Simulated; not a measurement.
# A plane-wave run on Fe$_{8}$B$_{7}$

Input file of the program:

```yaml
crystal:
  lattice:
    - [5.599159, 3.022705, 0.058159]
    - [0.02888, 5.991514, 0.031241]
    - [0.031386, 0.021509, 4.093901]
  atoms:
    - { symbol: Fe, position: [0.173166, 0.051517, 0.139795] }
    - { symbol: Fe, position: [0.168317, 0.530455, 0.115449] }
    - { symbol: Fe, position: [0.33371, 0.185446, 0.618635] }
    - { symbol: Fe, position: [0.34278, 0.688878, 0.630688] }
    - { symbol: Fe, position: [0.685638, 0.278368, 0.343636] }
    - { symbol: Fe, position: [0.644791, 0.827915, 0.385719] }
    - { symbol: Fe, position: [0.825069, 0.438905, 0.903028] }
    - { symbol: Fe, position: [0.812172, 0.971753, 0.887135] }
    - { symbol: B, position: [0.037623, 0.078748, 0.613122] }
    - { symbol: B, position: [0.997971, 0.613132, 0.610032] }
    - { symbol: B, position: [0.469321, 0.122696, 0.108651] }
    - { symbol: B, position: [0.538944, 0.370382, 0.857593] }
    - { symbol: B, position: [0.546035, 0.854006, 0.898672] }
    - { symbol: B, position: [0.954708, 0.394777, 0.388403] }
    - { symbol: B, position: [0.961776, 0.907898, 0.360925] }
kpoints:
  mp_grid: { grid: [3, 4, 5], shift: [0.5, 0.5, 0.5] }
magnetization:
  spin_polarized: false
scf:
  occupations: { method: fermi_dirac }
  lower_state_search: "off"
  max_iter: 200
hamiltonian:
  pseudopotentials: { kind: paw }
  xc: pbe
basis:
  ecutwfc: 420
  fft_grid_basis: typed
output:
  forces: true
  stress: true
  eigenvalues: true
  populations: true
  elf: true
  write_potential: true
  volumetric_format: npy
  dos:
    e_range: [-12, 8]
    de: 0.05
    projected: { site_lists: { B: [B], Fe: [Fe] } }
checkpoint:
  read: saved_state
```

The saved state is an earlier solution for the same cell, perhaps on another mesh. 

Output (shortened):

```
Pseudopotentials: kind: paw
Pseudopotential: Fe, paw, valence charge 16, recommended cutoff 420 eV (normal), Fe.paw
Pseudopotential: B, paw, valence charge 3, recommended cutoff 420 eV (normal), B.paw
Functional definition: PBE
  exchange = pbe_x(kappa = kappa, mu = beta*pi^2/3)
  correlation = pbe_c(beta = beta)
Crystal: 15 atoms, lattice volume = 136.971 Å³
Basis set: ecut = 420 eV, 2673 PW (Γ), exchange–correlation on 90×90×60 points (8 copies of the dense FFT grid, shifted against one another)
Bands: 90, of which v1, the nominal top of the filled ones, is band 75 counted from 1 (74 counted from 0)
Symmetry: 1 space group operations
Space group: P1 (ITA 1), of the structure as read, at distance tolerance 5.2e-5 Å
k-points: 30 of 60 (time reversal used)
Initial density: read from a saved state, or passed on in memory by an earlier SCF of this step, an earlier step, the calling program or the single point that the run made first
Functional: x = pbe(κ = 0.804, μ = 0.2195), c = pbe(β = 0.0667)
SCF iter   1: F=—  Δρ=2.94e-3  dr2=6.50e-3
SCF iter   2: F=—  Δρ=1.43e-3  dr2=1.53e-3
SCF iter   3: F=—  Δρ=2.46e-4  dr2=6.61e-5
SCF iter   4: F=—  Δρ=1.19e-4  dr2=8.86e-6
SCF iter   5: F=—  Δρ=4.10e-5  dr2=1.31e-6
SCF iter   6: F=—  Δρ=1.38e-5  dr2=1.90e-7
SCF iter   7: F=-36936.1166 eV  Δρ=8.11e-6  dr2=7.96e-8
Free energy (F): -36936.1166 eV
Harris-Foulkes:  -36936.1166 eV  (|F-HF|=5.72e-8)
Internal energy: -36935.2264 eV  (E = F + TS)
E sigma→0 (E₀):  -36935.6715 eV
Entropy (-TS):   -0.8902 eV (-59.345 meV/atom)
Fermi energy:    15.9633 eV
--- Per-component energies (eV) ---
  E_band       = -1842.4692
  E_kinetic    = 3152.0380
  E_local      = -19302.0055  (includes V_loc(G=0)·N_el)
  E_nonlocal   = 1800.5629
  E_hartree    = 8186.7358
  E_xc         = -1170.8655
  E_vxc        = -1485.7398  (∫ρ·V_xc dr)
  E_paw        = -11461.5573  (= ΣΔE_a)
  E_vpaw       = -2380.8015  (= ΣTr[D̂ρ^β])
  E_aug_tail   = 0.0066  (compensation charges beyond the density's cutoff)
  E_ewald      = -18140.1413
  E_smearing   = -0.8902  (= −TS)
--- Forces (eV/Å), atoms counted from 1 ---
  atom   1  Fe     0.0937    -0.4254    -0.7214
  atom   2  Fe     0.3374    -0.3205     0.1996
  atom   3  Fe    -1.2267     0.8439     0.4431
  atom   4  Fe    -0.9680     0.6585    -0.0724
  atom   5  Fe    -0.2580    -0.0345     1.4572
  atom   6  Fe     2.1269    -1.5598     0.2424
  atom   7  Fe    -0.5077     0.7197    -1.7928
  atom   8  Fe     0.6816     0.1905    -1.1311
  atom   9  B      0.2330     1.8161     0.8239
  atom  10  B      0.8358     0.9803     0.1789
  atom  11  B     -1.0528     2.2112     0.0162
  atom  12  B     -0.4252    -1.2558     0.8394
  atom  13  B     -0.2404    -1.2676    -0.6894
  atom  14  B      0.0468    -0.3732     0.0467
  atom  15  B      0.3236    -2.1831     0.1598
--- Stress (GPa, compression-positive) ---
      -23.3250      -2.0895      -2.0619
       -2.0895     -19.6114       0.1670
       -2.0619       0.1670     -15.9941
  P = ⅓ Tr σ = -19.6435 GPa (-196.435 kbar)
--- Löwdin populations: 15 sites ---
  site symbol       q [e]
     0     Fe     15.4120
     1     Fe     15.3913
     2     Fe     15.3685
     3     Fe     15.4393
     4     Fe     15.4075
     5     Fe     15.4164
     6     Fe     15.3960
     7     Fe     15.4018
     8      B      3.5362
     9      B      3.5445
    10      B      3.5661
    11      B      3.6214
    12      B      3.5721
    13      B      3.5508
    14      B      3.5494
  spilling = 0.0055 (of n_electrons = 149.0000)
```

Absolute energies hang on the potentials; compare differences alone.

Origin: a cell with a point defect, so it need not be a known compound. Caveats: no spin polarisation, so a magnetic state may lie lower; the k mesh is coarse if the cell is a metal; atoms or cell far from equilibrium.

The run behind this (15 atoms in its input) took 34 s on 2 threads (processor not recorded). The program was a development build.
